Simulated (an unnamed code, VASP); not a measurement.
## Two plane-wave programs on MoSe2

The input POSCAR:

```
MoSe2
1.0
    0.0000000000      3.1517408900      3.1517408900
    3.1517408900      0.0000000000      3.1517408900
    3.1517408900      3.1517408900      0.0000000000
Mo Se
1 2
Direct
    0.0000000000      0.0000000000      0.0000000000
    0.2500000000      0.2500000000      0.2500000000
    0.7500000000      0.7500000000      0.7500000000
```

INCAR.step1

```
PREC     = Accurate       # precision mode
ENCUT    = 520            # plane-wave cutoff, eV
EDIFF    = 1E-5           # SCF threshold, eV
ISMEAR   = -1             # smearing method
SIGMA    = 0.05           # smearing width, eV
LREAL    = F              # projectors in reciprocal space
LASPH    = T              # aspherical terms in the spheres
NELM     = 60             # most SCF steps
ALGO     = Normal         # electronic algorithm
ISIF     = 2              # what is computed and relaxed
LWAVE    = T              # write WAVECAR
LCHARG   = F              # write CHGCAR
NBANDS   = 20             # bands
GGA      = PE             # functional
```

The input INCAR.step2:

```
PREC     = Accurate       # precision mode
ENCUT    = 520            # plane-wave cutoff, eV
EDIFF    = 1E-6           # SCF threshold, eV
ISMEAR   = -1             # smearing method
SIGMA    = 0.05           # smearing width, eV
LREAL    = F              # projectors in reciprocal space
LASPH    = T              # aspherical terms in the spheres
NELM     = 60             # most SCF steps
ALGO     = Normal         # electronic algorithm
ISIF     = 2              # what is computed and relaxed
LWAVE    = F              # write WAVECAR
LCHARG   = F              # write CHGCAR
GGA      = PE             # functional
LHFCALC  = T              # exact exchange
HFSCREEN = 0.2            # screening, 1/A
AEXX     = 0.05           # exact-exchange fraction
PRECFOCK = Fast         
NBANDS   = 20             # bands
ISTART   = 1
```

The input KPOINTS:

```
regular mesh
0
Gamma
  4 4 4
```

File input.yaml:

```yaml
crystal:
  lattice:
    - [0.0, 3.15174089, 3.15174089]
    - [3.15174089, 0.0, 3.15174089]
    - [3.15174089, 3.15174089, 0.0]
  atoms:
    - { symbol: Mo, position: [0.0, 0.0, 0.0] }
    - { symbol: Se, position: [0.25, 0.25, 0.25] }
    - { symbol: Se, position: [0.75, 0.75, 0.75] }
hamiltonian:
  xc: { exchange: pbe, correlation: pbe, exx: { coeff: 0.05, omega: 0.2 } }
  pseudopotentials: { kind: paw }
kpoints:
  mp_grid: { grid: [4, 4, 4] }
scf:
  occupations: { method: fermi_dirac, width: 0.05 }
output:
  forces: true
  stress: true
  eigenvalues: true
```

Measurements of this composition are mostly on another form, of space group No. 194.

Alike in both runs: task single point; functional HSE(alpha, omega); k mesh 4 × 4 × 4; occupations fermi-dirac, width 0.05 eV; no spin polarisation.

|  | VASP | unnamed code |
| --- | --- | --- |
| version | VASP 6.6.1 | unnamed code |
| potentials or method | VASP PAW PBE potentials, release 64 (Mo_sv, Se) | unnamed-code PAW |
| plane-wave cutoff (eV) | 520 | 420 |
| valence electrons in the cell | 26 | 46 |

|  | VASP | unnamed code | unnamed code less VASP |
| --- | --- | --- | --- |
| gap on the k mesh at the Fermi level (eV) | none | none | - |
| pressure (GPa) | -6.1 | -6.2 | -0.11 |

A gap of «none» marks a metal or a gap that the smearing closes. The functional is the same, so the differences come from potentials, cutoffs and numerics. The two sets of potentials don't hold the same shells in valence.

Caveats: the k mesh is coarse (spacing up to 0.43 Å⁻¹), so the values aren't converged, least of all with exact exchange; the PAW data sets were made with another functional, which shifts forces and pressure a little (VASP); the PAW data sets come from PBE, with cores solved anew for the run's functional, which leaves a small shift of forces and pressure (unnamed code); the thresholds are loose for stress (unnamed code).

Cost of the runs:

|  | VASP | unnamed code |
| --- | --- | --- |
| wall time | not given | 25 s |
| run on | 1 core | 1 thread |
| processor | Intel Xeon Platinum 8488C (Sapphire Rapids) | Intel Xeon at 2.3 GHz |
| launch command | `mpirun -np 1 vasp_std > vasp.out` | `dft run input.yaml --threads 1 --pin off --max-ram 3584MiB --backend cpu --events-out ev --progress --plain --runs-dir out` |

Each run was timed once on a host shared with other jobs, which can slow it. A run may also have computed things that aren't shown. The unnamed code was a development build.
